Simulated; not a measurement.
Method: DFT PBE, scalar-relativistic, plane waves, PAW. Cutoff 420 eV, Γ-centred meshes of about 0.25 Å⁻¹ or finer for metals and 0.3 Å⁻¹ for insulators (2π included), Gaussian smearing. No spin polarisation.

All energies are static (0 K, no zero-point motion).

Two forms of LaPSe4 were relaxed alike.

A.

```xyz
12
Lattice="4.7390 -3.9503 0.0000 4.7390 3.9503 0.0000 0.0000 0.0000 9.6033" Properties=species:S:1:pos:R:3 pbc="T T T"
La    4.7390   -1.2885    2.4008
La    4.7390    1.2885    7.2025
P     4.7390   -2.7861    7.2025
P     4.7390    2.7861    2.4008
Se    1.7858   -0.1361    7.2025
Se    7.6922   -0.1361    7.2025
Se    4.7390   -1.2954    5.5095
Se    4.7390   -1.2954    8.8954
Se    7.6922    0.1361    2.4008
Se    1.7858    0.1361    2.4008
Se    4.7390    1.2954    0.7079
Se    4.7390    1.2954    4.0937
```

B.

```xyz
6
Lattice="-3.0626 3.6005 3.8282 3.0626 -3.6005 3.8282 3.0626 3.6005 -3.8282" Properties=species:S:1:pos:R:3 pbc="T T T"
La    0.0000    0.0000    0.0000
P     0.0000    0.0000    3.8282
Se    1.3227    1.2181    5.1535
Se    1.7399    4.8186   -1.3253
Se    1.3227   -1.2181    2.5029
Se    1.7399    2.3824    1.3253
```

Problem. Which would you expect to be lower, and how large is the difference?

Solution. B is lower, by 14 meV/atom. A has space group Cmcm (No. 63), 30.0 Å³/atom and a gap of 0.22 eV on its mesh; B has space group I222 (No. 23), 28.1 Å³/atom and no gap. The denser one is the lower, and pressure would at first widen the difference. In A, La is surrounded by 8 Se at 3.09–3.28 Å; P has 4 Se at 2.21–2.26 Å; Se on its first site has 1 P at 2.21 Å and 2 La at 3.09–3.28 Å; 1 more site not described. In B, La is surrounded by 8 Se at 3.08–3.23 Å and 2 P at 3.83 Å; around P lie 4 Se at 2.23 Å and 2 La at 3.83 Å; around Se lie 1 P at 2.23 Å and 2 La at 3.08–3.23 Å. Both come from trial cells of a structure search.

Kohn–Sham gaps at this level usually fall short of measured ones. Small gaps are read on the mesh alone, and bands can cross between its points. Cells relaxed within their symmetry can be saddle points.

Cost: of two of the runs behind this (PBE cell relaxation; inputs of 6 to 12 atoms), the shorter took 13 min of wall time and the longer 14 min, on one thread of Intel Xeon at 2.5 GHz (Skylake/Cascade Lake). Launch command: `dft run input.yaml --threads 1 --pin off --max-ram 2560MiB --backend cpu --events-out ev --progress --plain --runs-dir out`. The hosts were shared, so the times are rough. The program was a development build.
